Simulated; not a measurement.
This is a single-point calculation with the program on B₂SbAs as one 8-atom ordering (Cm) on the zincblende lattice; the level of theory is PBE+SOC. Cell and atoms come from a relaxation with r2SCAN.

The input:
```yaml
crystal:
  lattice:
    - [5.8722816259, -1.7743449835, 0.001800139]
    - [5.8722816259, 1.7743449835, 0.001800139]
    - [-1.0658383473, 0.0, 6.065749225]
  atoms:
    - { symbol: As, position: [0.001641286, 0.001641286, 0.0079585082] }
    - { symbol: Sb, position: [0.4983511964, 0.4983511964, 0.4940408012] }
    - { symbol: As, position: [0.7477321539, 0.7477321539, 0.2456600868] }
    - { symbol: Sb, position: [0.2520843333, 0.2520843333, 0.7538815121] }
    - { symbol: B, position: [0.4468247748, 0.4468247748, 0.8321949379] }
    - { symbol: B, position: [0.9283096683, 0.9283096683, 0.2932511643] }
    - { symbol: B, position: [0.1824277149, 0.1824277149, 0.0771209272] }
    - { symbol: B, position: [0.6926288724, 0.6926288724, 0.5458920623] }
kpoints:
  mp_grid: { grid: [8, 8, 4] }
  band_path:
    path:
      - [0.0, 0.0, 0.0]
      - [-0.2735267431, 0.2735267431, 0.0]
      - [0.2735267431, 0.7264732569, 0.0]
      - [0.5, 0.5, 0.0]
      - [0.5, 0.5, -0.5]
      - [0.2657757637, 0.7342242363, -0.5]
      - [-0.2657757637, 0.2657757637, -0.5]
      - [0.0, 0.0, -0.5]
      - [0.0, 0.5, -0.5]
      - [0.40625, 0.40625, -0.190104]
      - [0.375, 0.375, -0.25]
    npoints: 1
hamiltonian:
  xc: pbe
scf:
  occupations: { method: fermi_dirac, width: 0.02 }
  n_extra_bands: 12
magnetization:
  noncollinear: true
  spin_orbit: true
output:
  forces: true
  stress: true
  eigenvalues: true
```

Run as `dft run input.yaml --threads 4 --pin off --max-ram 6451MiB --backend cpu --events-out ev --progress --plain --runs-dir out`. It took 110 s on 4 threads of Arm Neoverse V2, with other jobs on the host, load about 0.9 per core; peak host memory 2.1 GiB.

Abridged output:
```
scf.n_extra_bands = 12 over 72 filled bands (N_el = 72.0): the run solves 84 bands
Pseudopotential: As, paw_fr, valence charge 15, recommended cutoff 420 eV (normal)
Pseudopotential: Sb, paw_fr, valence charge 15, recommended cutoff 420 eV (normal)
Pseudopotential: B, paw_fr, valence charge 3, recommended cutoff 420 eV (normal)
Functional definition: PBE
Crystal: 8 atoms, lattice volume = 126.410 Å³
Basis set: ecut = 420 eV, 2459 PW (Γ)
Symmetry: 2 space group operations + 2 with time reversal
Magnetic group: BNS 8.33 (UNI 40)
k-points: 78 of 256 (time reversal used)
SCF 1 converged in 9 iterations: F = -23308.249314 eV  dr2 = 2.08e-8
SCF converged after 9 iterations
Free energy (F): -23308.249314 eV
Fermi energy:    11.364444 eV
--- Forces (eV/Å), atoms counted from 1 ---
  atom   1  As    -0.00195      0.00000    -0.02852
  atom   2  Sb    -0.00320      0.00000      0.02551
  atom   3  As      0.00245      0.00000    -0.03648
  atom   4  Sb    -0.00564      0.00000      0.03317
  atom   5  B       0.01503      0.00000      0.01007
  atom   6  B     -0.01225      0.00000    -0.01417
  atom   7  B       0.01361      0.00000      0.01297
  atom   8  B     -0.00806      0.00000    -0.00255
--- Stress (GPa, compression-positive) ---
        1.708160       0.000000       0.007483
        0.000000       1.534184       0.000000
        0.007483       0.000000       1.700954
  P = ⅓ Tr σ = 1.6478 GPa (16.478 kbar)
--- Band table (eV; the first three rows and the last of 78) ---
  k-point 0: bands = […, 9.4288, 9.4288, 10.5796, 10.5796, 10.8380, 10.8380, 10.9908, 10.9908, 12.4257, 12.4257, 12.7320, 12.7320, 13.3222, 13.3222, …]
  k-point 1: bands = […, 9.1829, 9.1934, 9.2625, 9.3198, 10.1634, 10.2442, 10.3928, 10.4019, 12.6010, 12.6075, 12.9142, 12.9240, 13.7063, 13.7142, …]
  k-point 2: bands = […, 8.9735, 8.9735, 9.1487, 9.1487, 9.3466, 9.3466, 9.6119, 9.6119, 12.7408, 12.7408, 12.9915, 12.9915, 13.6073, 13.6073, …]
  k-point 77: bands = […, 8.1150, 8.1150, 8.1721, 8.1721, 9.4278, 9.4278, 10.2109, 10.2109, 12.2821, 12.2821, 12.6659, 12.6659, 13.5604, 13.5604, …]
```

The rows of the band table are 0: (0, 0, 0) = Γ, 1: (0, 0, 1/4), 2: (0, 0, -1/2) = A, 77: (-1/2, -1/2, -1/2) = M₂.

With PBE+SOC the valence top lies at Γ and the conduction bottom at k = (0.406, 0.406, -0.190), 0.74 eV higher; the smallest vertical gap, at k = (3/8, 3/8, -1/4), is 1.19 eV. The gap is the least over the mesh and the extra points. The mean pressure at these positions is +1.65 GPa, compression counted positive. The largest force is 0.04 eV/Å.

Values at 0 K without nuclear motion; no magnetic order is allowed, and the phase may be a hypothetical one.
